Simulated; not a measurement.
Computed with DFT PBE, scalar-relativistic, plane waves, PAW. All cells share a 420 eV cutoff and Γ-centred k meshes spaced at most about 0.3 Å⁻¹ (about 0.25 or finer for metals, 2π included). No spin polarisation.

All energies are static (0 K, no zero-point motion).

Question: Which of these relaxed structures of LaAg₄O₂ is the lowest in energy?
A.

```cif
data_structure
_symmetry_space_group_name_H-M 'R-3m:H'
_symmetry_Int_Tables_number 166
_cell_length_a 3.6506
_cell_length_b 3.6506
_cell_length_c 33.4186
_cell_angle_alpha 90.000
_cell_angle_beta 90.000
_cell_angle_gamma 120.000
_cell_volume 385.69
loop_
_atom_site_label
_atom_site_type_symbol
_atom_site_symmetry_multiplicity
_atom_site_Wyckoff_symbol
_atom_site_fract_x
_atom_site_fract_y
_atom_site_fract_z
_atom_site_occupancy
La1 La 3 a 0.00000 0.00000 0.00000 1
Ag1 Ag 6 c 0.00000 0.00000 0.13971 1
Ag2 Ag 6 c 0.33333 0.66667 0.08485 1
O1 O 6 c 0.00000 0.00000 0.29777 1
```

B.

```cif
data_structure
_symmetry_space_group_name_H-M 'P-4m2'
_symmetry_Int_Tables_number 115
_cell_length_a 3.7778
_cell_length_b 3.7778
_cell_length_c 10.1429
_cell_angle_alpha 90.000
_cell_angle_beta 90.000
_cell_angle_gamma 90.000
_cell_volume 144.76
loop_
_atom_site_label
_atom_site_type_symbol
_atom_site_symmetry_multiplicity
_atom_site_Wyckoff_symbol
_atom_site_fract_x
_atom_site_fract_y
_atom_site_fract_z
_atom_site_occupancy
La1 La 1 c 0.50000 0.50000 0.50000 1
Ag1 Ag 2 g 0.50000 0.00000 0.21318 1
Ag2 Ag 1 b 0.50000 0.50000 0.00000 1
Ag3 Ag 1 a 0.00000 0.00000 0.00000 1
O1 O 2 g 0.50000 0.00000 0.62845 1
```

Answer: A. The other, B, lies 262 meV/atom higher. Forms: A R-3m; B P-4m2. Counting Ag or La atoms around O (for each partner element, those within 1.25 times its shortest distance or 1.15 times the sum of covalent radii, where it is the nearest in units of that sum or under 1.3; a plus sign parts groups by distance over the sum of covalent radii): A has O 3+3; B has O 2. Both come from invented guesses.

In R-3m, P-4m2 an odd number of electrons in the primitive cell allows no gap without spin; a larger cell or a magnetic state could open one. A magnetic state wasn't ruled out in cells without spin, among them R-3m, P-4m2. Cells relaxed within their symmetry can be saddle points. Some structure types and database cells were kept out of the candidates from the start, so a known form may be missing.
